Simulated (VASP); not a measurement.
# NbN (Fm-3m) in VASP: notebook

The runs below take NbN through single point, relaxation of cell and atoms, with PBEsol.

Everything below comes from runs of VASP 6.6.1. Logs are shortened: lines on timing, memory, paths and dates and some standing lists are left out, and cuts for length are marked.

### 1 The cell of the first run

It takes space group Fm-3m (No. 225, cubic). The conventional cell has a = 4.380 Å, b = 4.380 Å, c = 4.380 Å, α = 90.00°, β = 90.00°, γ = 90.00°. Within 2.9 Å of Nb (site symmetry m-3m) lie 6 N at 2.19 Å. N (site symmetry m-3m) has 6 Nb at 2.19 Å within 2.9 Å.

### 2 Single point, PBEsol

File INCAR:

```
PREC = Accurate
ENCUT = 520
EDIFF = 1E-6
ISMEAR = -1
SIGMA = 0.05
LREAL = F
LASPH = T
NELM = 100
ALGO = Normal
ISIF = 2
LWAVE = F
LCHARG = F
GGA = PS
NBANDS = 16
```

File KPOINTS:

```
Automatic mesh
0
Gamma
  17 17 17
```

File POSCAR:

```
NbN
1.0
    0.0000000000      2.1900796517      2.1900796517
    2.1900796517      0.0000000000      2.1900796517
    2.1900796517      2.1900796517      0.0000000000
Nb N
1 1
Direct
    0.0000000000      0.0000000000      0.0000000000
    0.5000000000      0.5000000000      0.5000000000
```

Potentials or basis: VASP PAW PBE potentials, release 64 (Nb_sv, N).

Started as:

```sh
$ cat potpaw_PBE.64/Nb_sv/POTCAR potpaw_PBE.64/N/POTCAR > POTCAR
$ mpirun -np 1 vasp_std > vasp.out
```

OUTCAR:

```text
PREC = Accurate
   ENCUT = 520
   EDIFF = 1E-6
   ISMEAR = -1
   LREAL = F
   LASPH = T
   NELM = 100
   ISIF = 2
   GGA = PS

 ion  position               nearest neighbor table
   1  0.000  0.000  0.000-   2 2.19   2 2.19   2 2.19   2 2.19   2 2.19   2 2.19
   2  0.500  0.500  0.500-   1 2.19   1 2.19   1 2.19   1 2.19   1 2.19   1 2.19

  LATTYP: Found a face centered cubic cell.
 ALAT       =     4.3801593034

  Lattice vectors:

 A1 = (   0.0000000000,   2.1900796517,   2.1900796517)
 A2 = (   2.1900796517,   0.0000000000,   2.1900796517)
 A3 = (   2.1900796517,   2.1900796517,   0.0000000000)

Analysis of symmetry for initial positions (statically):
=====================================================================
 Subroutine PRICEL returns:
 Original cell was already a primitive cell.

 Routine SETGRP: Setting up the symmetry group for a
 face centered cubic supercell.

 Subroutine GETGRP returns: Found 48 space group operations
 (whereof 48 operations were pure point group operations)
 out of a pool of 48 trial point group operations.

The static configuration has the point symmetry O_h .

Analysis of symmetry for dynamics (positions and initial velocities):
=====================================================================
 Subroutine PRICEL returns:
 Original cell was already a primitive cell.

 Routine SETGRP: Setting up the symmetry group for a
 face centered cubic supercell.

 Subroutine GETGRP returns: Found 48 space group operations
 (whereof 48 operations were pure point group operations)
 out of a pool of 48 trial point group operations.

The dynamic configuration has the point symmetry O_h .

 Subroutine INISYM returns: Found 48 space group operations
 (whereof 48 operations are pure point group operations),
 and found     1 'primitive' translations

----------------------------------------------------------------------------------------

                                     Primitive cell

  volume of cell :      21.0092

  direct lattice vectors                    reciprocal lattice vectors
     0.000000000  2.190079652  2.190079652    -0.228302199  0.228302199  0.228302199
     2.190079652  0.000000000  2.190079652     0.228302199 -0.228302199  0.228302199
     2.190079652  2.190079652  0.000000000     0.228302199  0.228302199 -0.228302199

  length of vectors
[... 74 lines left out ...]
   ISTART =      0    job   : 0-new  1-cont  2-samecut
   ICHARG =      2    charge: 1-file 2-atom 10-const
   ISPIN  =      1    spin polarized calculation?
   LNONCOLLINEAR =      F non collinear calculations
   LSORBIT =      F    spin-orbit coupling
   LASPH  =      T    aspherical Exc in radial PAW
   ENCUT  =  520.0 eV  38.22 Ry    6.18 a.u.   5.76  5.76  5.76*2*pi/ulx,y,z
   NELM   =    100;   NELMIN=  2; NELMDL= -5     # of ELM steps
   EDIFF  = 0.1E-05   stopping-criterion for ELM
   LREAL  =      F    real-space projection
   EDIFFG = 0.1E-04   stopping-criterion for IOM
   NSW    =      0    number of steps for IOM
   IBRION =     -1    ionic relax: 0-MD 1-quasi-New 2-CG
   NFREE  =      0    steps in history (QN), initial steepest desc. (CG)
   ISIF   =      2    stress and relaxation
   ISYM   =      2    0-nonsym 1-usesym 2-fastsym
   POTIM  = 0.5000    time-step for ionic-motion
   TEBEG  =    0.0;   TEEND  =   0.0 temperature during run
   PSTRESS=    0.0 pullay stress
   NELECT =      18.0000    total number of electrons
   NUPDOWN=      -1.0000    fix difference up-down
   EMIN   =  10.00;   EMAX   =-10.00  energy-range for DOS
   EFERMI =   0.00;   METHOD = LEGACY
   ISMEAR =    -1;   SIGMA  =   0.05  broadening in eV -4-tet -1-fermi 0-gaus
   EFERMI_NEDOS =   21; number of points for ismear=-14 and -15
   IALGO  =     38    algorithm
   IMIX   =      4    mixing-type and parameters
     AMIX     =   0.40;   BMIX     =  1.00
     AMIX_MAG =   1.60;   BMIX_MAG =  1.00
  volume/ion in A,a.u.               =      10.50        70.89
  Fermi-wavevector in a.u.,A,eV,Ry     =   1.554876  2.938290 32.893980  2.417639
  Thomas-Fermi vector in A             =   2.658899
   LORBIT       =      0    0 simple, 1 ext, 2 COOP (PROOUT), +10 PAW based schemes
   GGA     = PS    functional components
   LHFCALC =     F    Hartree Fock is set to
   AEXX    =    0.0000 exact exchange contribution
   IVDW    =     0    specifies the selected vdW correction
   LEPSILON=     F    determine dielectric tensor
   LRPA    =     F    only Hartree local field effects (RPA)
 non-spin polarized calculation
  energy-cutoff  :      520.00
  volume of cell :       21.01
 maximum number of plane-waves:       578
   NGX = 11   NGY = 11   NGZ = 11

 number of electron      18.0000002 magnetization

 Free energy of the ion-electron system (eV)
  ---------------------------------------------------
  ext. energy  EPLUGINS =         0.00000000
  ---------------------------------------------------
  free energy    TOTEN  =       -21.90708987 eV

  energy without entropy =      -21.89962622  energy(sigma->0) =      -21.90335804

 E-fermi :  13.9858     XC(G=0): -13.5998

 val. band max:       13.9849144968   @ k =  -0.2353   0.2353   0.0000
 cond. band min:      13.9910585182   @ k =   0.2941   0.0000   0.0000
 fundamental gap:      0.0061440214
 Fermi energy:        13.9858105033

 k-point     1 :       0.0000    0.0000    0.0000
  band No.  band energies     occupation
      1     -42.2723      2.00000
      2     -17.9411      2.00000
      3     -17.9411      2.00000
      4     -17.9411      2.00000
      5      -3.6212      2.00000
      6      10.6589      2.00000
[... 433 lines left out ...]
      3     -17.9893      2.00000
      4     -17.9480      2.00000
      5      -3.1528      2.00000
      6       8.7581      2.00000
[... 8 lines left out ...]
     15      24.6956      0.00000
     16      33.1557      0.00000

 [... further k-points ...]
[... 5 lines left out ...]
  --------------------------------------------------------------------------------------
  -------------------------------------------------------------------------------------
  Total       -0.0663389     -0.0663389     -0.0663389     -0.0000000      0.0000000      0.0000000
  in kB       -5.0590483     -5.0590483     -5.0590483     -0.0000000      0.0000000      0.0000000
  external PRESSURE =      -5.0590483 kB  Pullay stress =       0.0000000 kB

 VOLUME and BASIS-vectors are now :
 -----------------------------------------------------------------------------
  energy-cutoff  :      520.00
  volume of cell :       21.01
      direct lattice vectors                 reciprocal lattice vectors
     0.000000000  2.190079652  2.190079652    -0.228302199  0.228302199  0.228302199
     2.190079652  0.000000000  2.190079652     0.228302199 -0.228302199  0.228302199
     2.190079652  2.190079652  0.000000000     0.228302199  0.228302199 -0.228302199

 POSITION                                       TOTAL-FORCE (eV/Angst)
 -----------------------------------------------------------------------------------
      0.00000      0.00000      0.00000         0.000000      0.000000      0.000000
      2.19008      2.19008      2.19008         0.000000      0.000000      0.000000
 -----------------------------------------------------------------------------------
    total drift:                                0.000000     -0.000000     -0.000000

  FREE ENERGIE OF THE ION-ELECTRON SYSTEM (eV)
  ---------------------------------------------------
  free  energy   TOTEN  =       -21.9070898700 eV

  energy  without entropy=      -21.8996262154  energy(sigma->0) =      -21.90335804
```

Wall time 57 s (1 thread of Intel Xeon 8259CL, shared host); peak memory 0.18 GiB.

Results:

```
Free energy            : -21.9071 eV
Pressure               : -0.5 GPa
Band gap on the k mesh : zero (band 9 reaches 15.50 eV, above the bottom of band 10 at 11.96 eV)
```

Caveat: the PAW data sets were made with another functional, which shifts forces and pressure a little.

### 3 Relaxation of cell and atoms, PBEsol

File INCAR:

```
  ALGO = Normal
  EDIFF = 1E-6
  EDIFFG = -0.005
  ENCUT = 600
  GGA = PS
  IBRION = 2
  ISIF = 3
  ISMEAR = -1
  LASPH = T
  LCHARG = F
  LREAL = F
  LWAVE = F
  NELM = 60
  NSW = 90
  PREC = Accurate
  SIGMA = 0.05
```

File KPOINTS:

```
k-points
0
Gamma
  17 17 17
```

POSCAR is that of step 2.

Potentials or basis: VASP PAW PBE potentials, release 64 (Nb_sv, N).

Started as:

```sh
$ cat potpaw_PBE.64/Nb_sv/POTCAR potpaw_PBE.64/N/POTCAR > POTCAR
$ mpirun -np 1 vasp_std > vasp.out
```

Wall time 4.1 min (1 thread of Intel Xeon 8259CL, shared host); peak memory 0.21 GiB.

Results (log left out):

```yaml
Free_energy: -21.9095 eV
Relaxed_volume: 10.48 Å³/atom
Relaxed_cell: a = 3.095 Å, b = 3.095 Å, c = 3.095 Å, α = 60.00°, β = 60.00°, γ = 60.00°
Space_group_after_relaxing_to_0.05_Å: Fm-3m (No. 225)
Energy_gained_by_relaxing: 0.0 meV/atom
Ionic_steps: 3
Pressure_after_relaxing: 0.0 GPa
```

Final structure:
```xyz
2
Lattice="0.0000 2.1887 2.1887 2.1887 0.0000 2.1887 2.1887 2.1887 0.0000" Properties=species:S:1:pos:R:3 pbc="T T T"
Nb    0.0000    0.0000    0.0000
N     2.1887    2.1887    2.1887
```

Levels at points of the mesh, in eV from the Fermi level:
| k point | band 5 | band 6 | band 7 | band 8 | band 9 | band 10 | band 11 | band 12 | band 13 |
| --- | --- | --- | --- | --- | --- | --- | --- | --- | --- |
| (0.00, 0.00, 0.00) | -17.62 | -3.33 | -3.33 | -3.33 | -2.03 | -2.03 | -2.03 | -0.14 | -0.14 |

Caveat: the bands computed are all filled at some k points, so no gap is given; the PAW data sets were made with another functional, which shifts forces and pressure a little.
